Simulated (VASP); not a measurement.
The system is ZrSeS.

```
CELL_PARAMETERS angstrom
3.76771 0.00000 0.00000
-1.88385 3.26293 0.00000
0.00000 0.00000 6.16599
ATOMIC_POSITIONS crystal
Zr 0.00000 0.00000 0.00000
Se 0.66667 0.33333 0.76209
S 0.33333 0.66667 0.23791
```

The cell comes from a database or a generator and needn't be the stable form of this composition.

```yaml
Program: VASP 6.6.1
Task: relaxation of cell and atoms
Functional: r2SCAN
Dispersion: rVV10
Potentials_or_basis: VASP PAW PBE potentials, release 64 (Zr_sv, Se, S)
Cutoff: 600 eV
k_mesh: 8 × 8 × 4
Occupations: gaussian, width 0.02 eV
Spin: no spin polarisation
```

At the start: pressure 0.4 GPa; volume 25.27 Å³/atom.

Q: Where does the relaxation end?

A: Over 19 steps the energy falls by 38.9 meV/atom and the volume is 24.30 Å³/atom (-3.8 %); space group P3m1 (No. 156, to 0.05 Å).

The path:
| step | energy change (eV) | largest force (eV/Å) | pressure (GPa) | volume (Å³) |
| --- | --- | --- | --- | --- |
| 1 | 0.0000 | 1.6554 | 0.36 | 75.80 |
| 2 | -0.1030 | 0.0544 | -1.44 | 76.43 |
| 3 | -0.1032 | 0.0391 | -1.38 | 76.40 |
| 4 | -0.1033 | 0.3942 | 1.35 | 74.08 |
| 5 | -0.1087 | 0.1741 | -0.04 | 75.22 |
| 6 | -0.1104 | 0.1220 | -0.04 | 74.97 |
| 7 | -0.1120 | 0.0689 | -0.01 | 74.46 |
| 8 | -0.1137 | 0.0308 | -0.16 | 74.23 |
| 9 | -0.1159 | 0.0818 | -0.54 | 73.53 |
| 10 | -0.1165 | 0.0524 | -0.30 | 73.19 |
| 11 | -0.1167 | 0.0488 | -0.04 | 72.84 |
| 12 | -0.1167 | 0.0488 | -0.04 | 72.86 |
| 13 | -0.1166 | 0.0495 | -0.17 | 73.02 |
| 14 | -0.1167 | 0.0490 | -0.07 | 72.88 |
| 15 | -0.1168 | 0.0341 | -0.05 | 72.88 |
| 16 | -0.1168 | 0.0063 | 0.00 | 72.89 |
| 17 | -0.1168 | 0.0059 | 0.00 | 72.89 |
| 18 | -0.1168 | 0.0073 | 0.00 | 72.89 |
| 19 | -0.1168 | 0.0044 | 0.00 | 72.89 |

Final structure:
```cif
data_structure
_symmetry_space_group_name_H-M 'P 1'
_symmetry_Int_Tables_number 1
_cell_length_a 3.7339
_cell_length_b 3.7339
_cell_length_c 6.0369
_cell_angle_alpha 90.000
_cell_angle_beta 90.000
_cell_angle_gamma 120.000
_cell_volume 72.89
loop_
_atom_site_label
_atom_site_type_symbol
_atom_site_fract_x
_atom_site_fract_y
_atom_site_fract_z
_atom_site_occupancy
Zr1 Zr 0.00000 0.00000 0.01282 1
Se1 Se 0.66667 0.33333 0.74451 1
S1 S 0.33333 0.66667 0.24267 1
```

Caveat: the PAW data sets were made with another functional, which shifts forces and pressure a little.

The VASP run behind this (3 atoms in its input) took 36 min of wall time on one MPI rank of Intel Xeon Platinum 8488C (Sapphire Rapids). Command: `mpirun -np 1 vasp_std > vasp.out`. The host was shared with other jobs.
